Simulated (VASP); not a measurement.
# WS₂: band structure

WS₂, P6_3/mmc (no. 194), 6 atoms in the cell. R2SCAN, spin-orbit coupling; PAW potentials W_sv, S (PBE set).

What the run is for: bands; k points a path segment: 32; Route: KPOINTS_OPT.

## Input

INCAR:
```
METAGGA = R2SCAN
LSORBIT = True
MAGMOM = 0 0 0 0 0 0 0 0 0 0 0 0 0 0 0 0 0 0
LORBIT = 11
ISMEAR = 0
SIGMA = 0.03
LWAVE = False
LCHARG = False
NBANDS = 104
PREC = Accurate
LASPH = True
LREAL = False
ALGO = Normal
EDIFF = 1E-7
NELM = 200
GGA_COMPAT = False
ENCUT = 520
EFERMI = MIDGAP
LMAXMIX = 4
LMIXTAU = True
KPAR = 8
```

KPOINTS:
```
Automatic mesh
0
Gamma
  10 10 3
  0 0 0
```

KPOINTS_OPT:
```
path GMKGALHA,LM,KH
32
line-mode
reciprocal
 0.0000000000  0.0000000000  0.0000000000  G
 0.5000000000  0.0000000000  0.0000000000  M

 0.5000000000  0.0000000000  0.0000000000  M
 0.3333333333  0.3333333333  0.0000000000  K

 0.3333333333  0.3333333333  0.0000000000  K
 0.0000000000  0.0000000000  0.0000000000  G

 0.0000000000  0.0000000000  0.0000000000  G
 0.0000000000  0.0000000000  0.5000000000  A

 0.0000000000  0.0000000000  0.5000000000  A
 0.5000000000  0.0000000000  0.5000000000  L

 0.5000000000  0.0000000000  0.5000000000  L
 0.3333333333  0.3333333333  0.5000000000  H

 0.3333333333  0.3333333333  0.5000000000  H
 0.0000000000  0.0000000000  0.5000000000  A

 0.5000000000  0.0000000000  0.5000000000  L
 0.5000000000  0.0000000000  0.0000000000  M

 0.3333333333  0.3333333333  0.0000000000  K
 0.3333333333  0.3333333333  0.5000000000  H
```

POSCAR:
```
WS2
1.0
    3.1800000000      0.0000000000      0.0000000000
   -1.5900000000      2.7539607840      0.0000000000
    0.0000000000      0.0000000000     12.5000000000
W S
2 4
Direct
    0.6666666667      0.3333333333      0.7500000000
    0.3333333333      0.6666666667      0.2500000000
    0.6666666667      0.3333333333      0.3750000000
    0.3333333333      0.6666666667      0.8750000000
    0.6666666667      0.3333333333      0.1250000000
    0.3333333333      0.6666666667      0.6250000000
```

Commands:
```
cat potpaw_PBE.64/W_sv/POTCAR potpaw_PBE.64/S/POTCAR > POTCAR
mpirun -np 8 vasp_ncl > vasp.out
```

## Result

- Gap on the path (eV): 1.112
- Direct gap on the path (eV): 1.657
- Smallest gap over path and mesh (eV): 1.112
- Fermi level (eV): 7.585

Limits: r2SCAN gaps are mostly well below measured ones.

VASP 6.6.1 took 2270 s on 8 cores (Intel Xeon Platinum 8559C (Emerald Rapids)), a shared host.
